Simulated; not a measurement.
# Structure relaxation of SiCN

All numbers below come from an electronic-structure code, DFT PBE, scalar-relativistic, plane waves, PAW. Cutoff 420 eV, Γ-centred k mesh, Gaussian smearing, no spin polarisation in the final step.

The start puts SiCN on the sites of a reported LiBeP cell (P4/nmm, No. 129), with Si in place of Li, C in place of Be, N in place of P, at a guessed volume.

```
Si C N
1.0
     2.97496    0.00000    0.00000
     0.00000    2.97496    0.00000
     0.00000    0.00000    4.96128
Si C N
2 2 2
Direct
  0.50000 0.00000 0.65900
  0.00000 0.50000 0.34100
  0.00000 0.00000 0.00000
  0.50000 0.50000 0.00000
  0.50000 0.00000 0.21900
  0.00000 0.50000 0.78100
```

Steps on the 6×6×4 mesh (6 atoms). 12 of 37 steps are shown, and the free energy counts from the last. Trial steps that were taken back and renewals of the plane-wave basis can be among the rows.

```
step  ΔF (meV/atom) V (Å³/atom) P (GPa) largest force component (eV/Å)
   1         2303.1         7.32    68.10                           2.149
   4         1453.3         9.79   -16.72                           4.392
   8          412.5         7.59     0.91                           1.959
  11          141.3         6.77    19.95                           1.199
  14          105.1         7.19    -0.13                           0.054
  17           41.7         7.29     3.53                           0.138
  21           24.7         7.59     3.05                           0.218
  24           23.0         7.77     0.10                           0.048
  27            9.5         7.77     1.75                           0.021
  30            4.8         8.03     0.73                           0.013
  34            0.9         8.27     0.09                           0.009
  37            0.0         8.49     0.16                           0.005
```

Steps on the 14×14×6 mesh (6 atoms). 7 of 15 steps are shown, and the free energy counts from the last.

| step | ΔF (meV/atom) | V (Å³/atom) | P (GPa) | largest force component (eV/Å) |
| --- | --- | --- | --- | --- |
| 1 | 6.0 | 8.49 | 2.00 | 0.520 |
| 2 | 3.3 | 8.64 | 1.23 | 0.367 |
| 4 | 1.4 | 8.75 | -0.02 | 0.058 |
| 7 | 0.2 | 8.75 | 0.17 | 0.003 |
| 9 | 0.5 | 8.86 | -0.01 | 0.001 |
| 10 | 0.0 | 8.86 | 0.03 | 0.001 |
| 15 | 0.0 | 8.95 | 0.01 | 0.001 |

A final relaxation ran on a 14×14×6 mesh. The relaxed crystal, P4/nmm (No. 129):

```cif
data_structure
_symmetry_space_group_name_H-M 'P4/nmm:1'
_symmetry_Int_Tables_number 129
_cell_length_a 2.5149
_cell_length_b 2.5149
_cell_length_c 8.4905
_cell_angle_alpha 90.000
_cell_angle_beta 90.000
_cell_angle_gamma 90.000
_cell_volume 53.70
loop_
_atom_site_label
_atom_site_type_symbol
_atom_site_symmetry_multiplicity
_atom_site_Wyckoff_symbol
_atom_site_fract_x
_atom_site_fract_y
_atom_site_fract_z
_atom_site_occupancy
Si1 Si 2 c 0.50000 0.00000 0.74763 1
C1 C 2 a 0.00000 0.00000 0.00000 1
N1 N 2 c 0.50000 0.00000 0.30771 1
```

* Volume per atom: 9.0 Å³
* Density: 3.3 g/cm³
* Energy over the elements: 0.99 eV/atom
* Gap on the 14×14×6 mesh: 0 eV (a metal)

Formation energies are uncorrected and refer to the elements' standard structures at the same level (N₂ as a molecule).

The final run used a 14×14×6 mesh on its 6-atom cell and 0.10 eV smearing. For metals, differences of a few meV/atom aren't resolved. Weakly bound directions are ill-defined at this level, which has no dispersion term.

Symmetry constrained the relaxation, so the result can be a saddle point.

Cost: 3 runs of about 3 core-minutes in all, on Arm Neoverse V2 (shared hosts).